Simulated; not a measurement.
# La3NO2: a bulk modulus from differences

It was reached by relaxing an invented guess, and it needn't be the stable form of this composition.

The calculation used DFT PBE, scalar-relativistic, plane waves, PAW. The final run on the 6-atom cell used 420 eV, a Γ-centred 10×10×10 mesh, 0.10 eV smearing and no spin polarisation.

```cif
data_structure
_symmetry_space_group_name_H-M 'P 1'
_symmetry_Int_Tables_number 1
_cell_length_a 6.3819
_cell_length_b 6.3819
_cell_length_c 6.3819
_cell_angle_alpha 146.486
_cell_angle_beta 131.826
_cell_angle_gamma 59.959
_cell_volume 105.97
loop_
_atom_site_label
_atom_site_type_symbol
_atom_site_fract_x
_atom_site_fract_y
_atom_site_fract_z
_atom_site_occupancy
La1 La 0.50000 0.00000 0.50000 1
La2 La 0.16323 0.66323 0.50000 1
La3 La 0.83677 0.33677 0.50000 1
N1 N 0.00000 0.00000 0.00000 1
O1 O 0.66395 0.66395 0.00000 1
O2 O 0.33605 0.33605 0.00000 1
```

The cell was set to several volumes, with shape and atoms relaxed at each where symmetry leaves them free. Pressure is positive in compression, and energies count from the lowest row. No row has a gap on its mesh.

```tsv
row	V (Å³/atom)	P (GPa)	ΔE (meV/atom)
1	15.543	21.01	123.5
2	16.073	?	?
3	16.602	8.78	27.3
4	17.132	4.02	6.4
5	17.662	-0.01	0.0
6	18.192	-3.42	5.9
7	18.722	-6.29	22.1
8	19.428	-9.42	57.1
```

Question: Find B = −V·ΔP/ΔV from rows 4 and 6 and from rows 1 and 3, and from the two its slope B′ and its value B0 at zero pressure.

Answer: Rows 4 and 6 give −(17.132 + 18.192)/2 × (-3.42 − (4.02))/(18.192 − 17.132) = 124.0 GPa at a mean pressure of 0.30 GPa. Rows 1 and 3 give −(15.543 + 16.602)/2 × (8.78 − (21.01))/(16.602 − 15.543) = 185.6 GPa at a mean pressure of 14.89 GPa. So B′ = (185.6 − 124.0)/(14.89 − (0.30)) = 4.22 and B0 = 124.0 − 4.22 × (0.30) = 122.7 GPa. A third-order Birch–Murnaghan fit to all the energies gives B0 = 123.2 GPa and B′ = 4.5.

Question: Estimate the pressure and energy of row 2.

Answer: From row 5, V0 = 17.662 × (1 + (-0.01)/122.7) = 17.661 Å³/atom. Murnaghan's form P = (B0/B′)·[(V0/V)^B′ − 1] gives (122.7/4.22) × [(17.661/16.073)^4.22 − 1] = 14.20 GPa; the computed pressure is 14.39 GPa, so the estimate is off by -0.19 GPa. The work of compression from row 3, with the mean of the two pressures, gives ΔE = 27.3 + (14.20 + 8.78)/2 × (16.602 − 16.073)/160.2 × 1000 = 65.2 meV/atom (1 eV/Å³ = 160.2 GPa); the computed value is 65.3 meV/atom.

All volumes keep the k mesh of the relaxed cell. A later test with randomly moved atoms came back to the same energy, though modes that don't fit the test's cell weren't probed.

Wall-clock times with 6 atoms in the input, where recorded: PBE cell relaxation (2 runs), 14 to 70 s each; PBE fixed-volume relaxation (7 runs), 42 to 64 s each. They ran on one thread of AMD EPYC 9R45 (Zen 5). Launch command: `dft run input.yaml --threads 1 --pin off --max-ram 2560MiB --backend cpu --events-out ev --progress --plain --runs-dir out`. This isn't a like-for-like benchmark. The hosts were shared, and the program was a development build.
